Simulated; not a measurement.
A single-point run of the program (plane waves, PAW) on Sc3InN4, ordered on the wurtzite lattice (Imm2) with 8 atoms a cell (no longer in that coordination), with the lines that name the functional removed. The cell was relaxed beforehand with r2SCAN.

```xyz
8
Lattice="5.5445 -1.8608 -0.7135 5.5445 1.8608 -0.7135 -3.0248 0.0000 5.7039" Properties=species:S:1:pos:R:3 pbc="T T T"
In   10.3257    0.0000    0.6213
Sc    0.2547    0.0000    5.0058
N     8.2500    0.0000   -0.4997
N    -1.7809    0.0000    3.9672
Sc    3.2794    0.0000    4.1666
Sc    7.3065    0.0000    1.4376
N     1.3290    0.0000    3.1379
N     5.3087    0.0000    0.3400
```

```
Crystal: 8 atoms, lattice volume = 109.668 Å³
Basis set: ecut = 500 eV, 2785 PW (Γ)
Bands: 39, of which v1, the nominal top of the filled ones, is band 33 counted from 1 (32 counted from 0)
Symmetry: 2 space group operations
Space group: Cm (ITA 8)
k-points: 150 of 512 (time reversal used)
preconditioner: auto → Resta (q_TF=auto, 2.507 Å⁻¹)  ε∞=5.1  [insulator: Δε(μ)=2.137 eV  ℏωp=23.0 eV]
SCF 1 converged in 8 iterations: F = -13585.104289 eV  dr2 = 3.07e-8
SCF converged after 8 iterations
Free energy (F): -13585.104289 eV
Fermi energy:    10.086065 eV
--- Forces (eV/Å), atoms counted from 1 ---
  atom   1  In    -0.00033      0.00000      0.00081
  atom   2  Sc    -0.00144      0.00000    -0.00048
  atom   3  N       0.00231      0.00000      0.00215
  atom   4  N     -0.00107      0.00000      0.00196
  atom   5  Sc      0.00078      0.00000    -0.00119
  atom   6  Sc      0.00096      0.00000      0.00035
  atom   7  N     -0.00269      0.00000    -0.00061
  atom   8  N       0.00147      0.00000    -0.00306
--- Stress (GPa, compression-positive) ---
       -0.001400       0.000000      -0.004471
        0.000000      -0.003311       0.000000
       -0.004472       0.000000      -0.004376
  P = ⅓ Tr σ = -0.0030 GPa (-0.030 kbar)
--- Band table (eV; the first three rows and the last of 150) ---
  k-point 0: bands = […, 7.8786, 7.9890, 8.3310, 8.5560, 8.8085, 10.0861, 12.1887, 13.5229, 13.5253, 13.6323, …]
  k-point 1: bands = […, 7.8266, 8.0064, 8.4096, 8.5468, 8.7726, 9.9409, 12.3886, 13.5115, 13.5578, 13.7693, …]
  k-point 2: bands = […, 7.8042, 8.0159, 8.3653, 8.6728, 8.6827, 9.6767, 12.7957, 13.4819, 13.6776, 14.1040, …]
  k-point 149: bands = […, 7.9651, 8.0226, 8.1147, 8.4770, 8.9065, 9.4211, 13.2351, 13.4325, 13.9923, 14.1948, …]
```

bands.tsv, columns around the gap (it counts bands from 0):
```tsv
# k_distance	band_28	band_29	band_30	band_31	band_32	band_33	band_34	band_35	band_36
# fermi_ev = 10.086065
# [0, 0, 0] at k_distance = 0.000000
# [0.4999895741, 0.4999895741, 0.0000208518] at k_distance = 0.688329
# [0.2915475997, 0.7084315485, 0.0000208518] at k_distance = 1.392136
# [-0.2915580256, 0.2915580256, 0] at k_distance = 2.135478
# [0.3750670181, 0.3750670181, -0.7501340362] at k_distance = 3.361067
# [0.6249225558, 0.6249225558, -0.2498451116] at k_distance = 4.204170
# [-0.0000000001, 0.4999999999, -0.4999999998] at k_distance = 5.320237
# [0.2499947869, 0.7499947869, -0.4999895739] at k_distance = 5.664401
# [0.4999947869, 0.4999947869, -0.4999895739] at k_distance = 6.508530
# [0.338542, -0.338542, 0] at k_distance = 7.797669
# levels_relative_to = fermi_ev
0.000	-2.097	-1.755	-1.530	-1.278	0.000	2.103	3.437	3.439	3.546
0.688	-2.168	-2.071	-1.631	-1.325	-0.858	2.809	2.907	3.406	3.687
1.392	-2.178	-1.940	-1.267	-1.188	-0.830	1.993	2.453	3.721	3.813
2.135	-2.178	-1.940	-1.267	-1.188	-0.830	1.993	2.453	3.721	3.813
3.361	-2.038	-1.906	-1.603	-1.123	-0.952	2.883	3.103	3.714	3.828
4.204	-2.038	-1.906	-1.603	-1.123	-0.952	2.883	3.103	3.714	3.828
5.320	-1.872	-1.839	-1.302	-1.074	-0.796	2.914	2.960	3.430	3.587
5.664	-2.051	-1.657	-1.255	-1.027	-0.593	2.958	3.301	3.333	3.567
6.509	-2.063	-1.971	-1.609	-1.180	-0.665	3.149	3.346	3.906	4.109
7.798	-2.155	-2.142	-1.328	-1.255	-0.822	1.882	2.388	4.079	4.416
```
In order the rows are Γ, X, F₀, Σ₀, Λ₀, G₀, R, W, S, X–F₀ (0.77).

**Question.** Which level of theory was used?
A. PBE
B. r2SCAN
C. LC-ωPBE
D. LDA

**Answer.** B. r2SCAN. The cutoff of 500 eV is the one that these potentials recommend for a meta-GGA. There is no exchange loop, so no exact exchange. The stress vanishes on a cell relaxed with r2SCAN. With r2SCAN the valence top lies at Γ and the conduction bottom at X–F₀ (0.77 of the way from X), 1.88 eV higher; the smallest vertical gap, at Γ, is 2.10 eV. The log narrows the family; the member has to be judged from the numbers.

Run as `dft run input.yaml --threads 4 --pin off --max-ram 6451MiB --backend cpu --events-out ev --progress --plain --runs-dir out`. Wall time 30 s on 4 threads of Arm Neoverse V2, on a shared host, load about 0.4 per core; peak host memory 1.1 GiB.

All values are calculated for a non-magnetic cell, which may be hypothetical.

No spin-orbit coupling is included; it can move band edges with weight on the heavy atoms by tenths of an eV.
